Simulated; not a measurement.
The elements of this relaxed trial crystal are hidden behind letters.

```
lattice vectors (Å)
   4.0346    0.0000    0.0000
  -2.0173    3.4940    0.0000
   0.0000    0.0000    9.8804
fractional positions
X 0.0000 0.0000 0.0002
Z 0.6667 0.3333 0.3314
Z 0.6667 0.3333 0.5832
Z 0.0000 0.0000 0.2456
Z 0.3333 0.6667 0.6685
Z 0.3333 0.6667 0.9212
```

All numbers below come from DFT PBE, scalar-relativistic, plane waves, PAW. Cutoff 420 eV, Γ-centred 12×12×4 mesh (6-atom cell), Gaussian smearing of 0.01 eV, no spin polarisation.

* Space group: P3m1 (No. 156)
* Conventional cell: a = 4.035 Å, c = 9.880 Å
* Volume per atom: 23.21 Å³
* Density: 4.66 g/cm³
* Energy over the elements: +0.01 eV/atom
* Gap on the 12×12×4 mesh of the 6-atom cell: 0.05 eV

Energies are uncorrected and count from the elements' standard states at the same level.

**Question.** X is a p-block element of period 3 and Z is a p-block element of period 4. Which elements are they?

**Answer.** X = Si, Z = Ge, so the formula is SiGe5. Density times volume gives a mean mass of 4.66 × 23.21/1.6605 = 65.1 u per atom, and this set has 65.2 u. Among the elements that the hints allow, noble gases aside, only these give it. Si has 4 Ge at 2.43–2.46 Å; Ge on its first site is surrounded by 4 Ge at 2.48–2.49 Å; Ge on its second site is surrounded by 4 Ge at 2.48–2.49 Å; 3 more sites not described.

Symmetry constrained the relaxation, so the result can be a saddle point. Small gaps are read on the mesh alone, and bands can cross between its points.

Timing: of two of the runs behind this (PBE cell relaxation; inputs of 6 atoms), the shorter needed 27 s of wall time and the longer 3.2 min, on one thread of Arm Neoverse V2. Launch command: `dft run input.yaml --threads 1 --pin off --max-ram 2560MiB --backend cpu --events-out ev --progress --plain --runs-dir out`. The hosts were shared with other jobs. The program was a development build.
